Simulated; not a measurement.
# What relativity does to GaIr

```yaml
crystal:
  lattice:
    - [3.05666, 0.00000, 0.00000]
    - [0.00000, 3.05666, 0.00000]
    - [0.00000, 0.00000, 3.05666]
  atoms:
    - { symbol: Ga, position: [0.00000, 0.00000, 0.00000] }
    - { symbol: Ir, position: [0.50000, 0.50000, 0.50000] }
```

The cell comes from a relaxation on PAW files under the same functional, begun from a database entry that needn't be the ground state.

All-electron LAPW under PBE, with a Γ-centred 14×14×14 k mesh, Fermi–Dirac smearing of 0.05 eV, no spin polarisation. The basis error target is 0.5 meV/atom. The same cell is solved at each level of relativity (Schrödinger's equation, the scalar-relativistic one, Dirac's), and each level may then relax the cell.

The elements are taken as Ga alpha-Ga, Ir fcc, each relaxed on PAW files under the same functional and computed by the same method as the compound; zero-point and thermal terms are left out. Formation energies keep the scalar-relativistic cells of compound and elements, so at the other levels neither side is at rest.

```csv
level,P at the cell (GPa),gap (eV),ΔE(formation) at the fixed cells (eV/atom),relaxed V (Å³/atom)
scalar-relativistic,0.00,0.00,-0.361,14.28
non-relativistic,15.31,0.00,-0.828,15.36
with spin–orbit coupling,0.36,0.00,?,–
```

Question: What belongs in the row "with spin–orbit coupling", column "ΔE(formation) at the fixed cells (eV/atom)"?

Answer: -0.336.

Question: Does scalar relativity shrink or swell this crystal?

Answer: It shrinks it by 7.1 % in volume against the non-relativistic cell.

Question: How do the Löwdin populations move when relativity is switched off?

Answer: Ga 4p 2.26 → 2.20, Ir 6s 0.56 → 0.43, Ir 5d 8.12 → 8.33 electrons an atom. The projections hold only the shells that the free atoms fill, so charge of other character is partly counted to these shells and partly left out.

Timing: 5 timed runs behind this (inputs of 2 atoms) took 65 s to 11 min of wall time each (median 83 s), on one thread of Arm Neoverse V1. Launch command: `dft run input.yaml --threads 1 --pin off --max-ram 2048MiB --backend cpu --events-out ev --progress --plain --runs-dir out`. The hosts were shared with other jobs. The program was a development build.
